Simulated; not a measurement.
Input

```yaml
crystal:
  lattice:
    - [2.4801479126, 0.0, 0.0]
    - [0.0, 2.4801479126, 0.0]
    - [0.0, 0.0, 2.4801479126]
  atoms:
    - { symbol: Pt, position: [0.0, 0.0, 0.0] }
hamiltonian:
  xc: pbesol
  pseudopotentials:
    kind: paw
    paw:
      Pt: "pseudopotentials/Pt.paw"
basis:
  ecutwfc: 420
  fft_grid_basis: typed
kpoints:
  mp_grid: { grid: [14, 14, 14], shift: [0, 0, 0] }
magnetization:
  spin_polarized: false
scf:
  occupations: { method: fermi_dirac, width: 0.1 }
  lower_state_search: "off"
output:
  stress: true
```

Terminal output

```
Warning: the record states the generating functional pbe (its physics header spells it `PBE`), which answers neither for hamiltonian.xc's functional nor for the pbesol family's — results may be inconsistent (PPs are generated against a specific XC)
Engine: dft, aarch64-unknown-linux-gnu
Pseudopotentials: kind: paw
Pseudopotential: Pt, paw, valence charge 18, recommended cutoff 420 eV (normal) 
Functional definition: PBEsol
  exchange = pbesol_x
  correlation = pbesol_c
Crystal: 1 atoms, lattice volume = 15.256 Å³
Basis set: ecut = 420 eV, 305 PW (Γ)
Bands: 13, of which v1, the nominal top of the filled ones, is band 9 counted from 1 (8 counted from 0)
Symmetry: 48 space group operations
Space group: Pm-3m (ITA 221), of the structure as read, at distance tolerance 2.5e-5 Å
k-points: 120 of 2744
Non-local potential: Pt, projectors of the file, l = 0: 3, l = 1: 2, l = 2: 2, l = 3: 1
PAW form: soft (Blöchl's): semilocal exchange-correlation on the pseudo side does not see the compensation charge
PAW frozen core: Pt, regenerated for the run's functional, and the local potential with it (the file was generated under x = pbe(κ = 0.804, μ = 0.2195149727645171), c = pbe(β = 0.06672455060314922))
PAW one-centre angular grid: Pt, 590 points (default); XC on 64 Gauss nodes
Initial density: superposition of atomic densities (neutral atoms: chi_scale 0, normalization atom), corrected by the library's trained network
Initial wavefunctions: pseudopotential atomic-orbital guess
Functional: x = pbesol(κ = 0.804, μ = 0.12345679012345678), c = pbesol(β = 0.046)
SCF iter   1: F=—  HF=-12383.074023 eV  |F-HF|=—  |Δ(HF+E_count)|=         —  Δρ=8.82e-3  dr2=1.25e-2  ethr=1.77e-3  ⟨swp⟩=5.0  Hψ=8687  notcnv=0
SCF iter   2: F=—  HF=-12383.070572 eV  |F-HF|=—  |Δ(HF+E_count)|=   3.45e-3  Δρ=4.07e-3  dr2=2.76e-3  ethr=6.92e-5  ⟨swp⟩=1.1  Hψ=2542  notcnv=0
SCF iter   3: F=—  HF=-12383.069747 eV  |F-HF|=—  |Δ(HF+E_count)|=   8.24e-4  Δρ=5.64e-4  dr2=3.36e-5  ethr=1.53e-5  ⟨swp⟩=2.2  Hψ=2024  notcnv=0
SCF iter   4: F=—  HF=-12383.069756 eV  |F-HF|=—  |Δ(HF+E_count)|=   8.97e-6  Δρ=7.40e-5  dr2=5.96e-7  ethr=1.87e-7  ⟨swp⟩=2.3  Hψ=2352  notcnv=0
iter 5 did not close the SCF: its close was put off for the readings that it lacked (scf_convergence_deferred on its scf_iter line)
SCF iter   5: F=-12383.069756 eV  HF=-12383.069756 eV  |F-HF|=1.51e-9  |Δ(HF+E_count)|=   6.38e-8  Δρ=4.79e-6  dr2=2.26e-9  ethr=3.31e-9  ⟨swp⟩=2.8  Hψ=2615  notcnv=0
SCF iter   6: F=-12383.069756 eV  HF=-12383.069756 eV  |F-HF|=2.36e-11  |Δ(HF+E_count)|=  1.56e-10  Δρ=5.76e-7  dr2=3.00e-11  ethr=1.25e-11  ⟨swp⟩=1.4  Hψ=4810  notcnv=0
SCF 1 converged in 6 iterations: F = -12383.069756 eV  dr2 = 3.00e-11
SCF converged after 6 iterations
Free energy (F): -12383.069756 eV
Harris-Foulkes:  -12383.069756 eV  (|F-HF|=2.36e-11)
Internal energy: -12383.031607 eV  (E = F + TS)
E sigma→0 (E₀):  -12383.050682 eV
Entropy (-TS):   -0.038149 eV (-38.149 meV/atom)
Fermi energy:    22.875819 eV
--- Per-component energies (eV) ---
  E_band       = -141.212506
  E_kinetic    = 643.548241
  E_local      = -1574.245549  (includes V_loc(G=0)·N_el)
  E_nonlocal   = 203.702808
  E_hartree    = 591.788040
  E_xc         = -261.975034
  E_vxc        = -304.557289  (∫ρ·V_xc dr)
  E_paw        = -9317.472006  (= ΣΔE_a)
  E_vpaw       = -293.237235  (= ΣTr[D̂ρ^β])
  E_aug_tail   = 0.000186  (compensation charges beyond the density's cutoff)
  E_ewald      = -2668.665273
  E_core_change = 0.286981  (= ΣΔE_core)
  E_smearing   = -0.038149  (= −TS)
  E_closure    = 0.000000  (closes the sum)
  Σ components = -12383.069756   (vs F -12383.069756, Δ=0.00e0)
--- Stress (GPa, compression-positive) ---
       38.782260       0.000000       0.000000
        0.000000      38.782260       0.000000
        0.000000       0.000000      38.782260
  P = ⅓ Tr σ = 38.7823 GPa (387.823 kbar)
```

Cost: the PBEsol equation of state behind this needed 0.92 s on 2 threads (processor not recorded). The program was a development build.
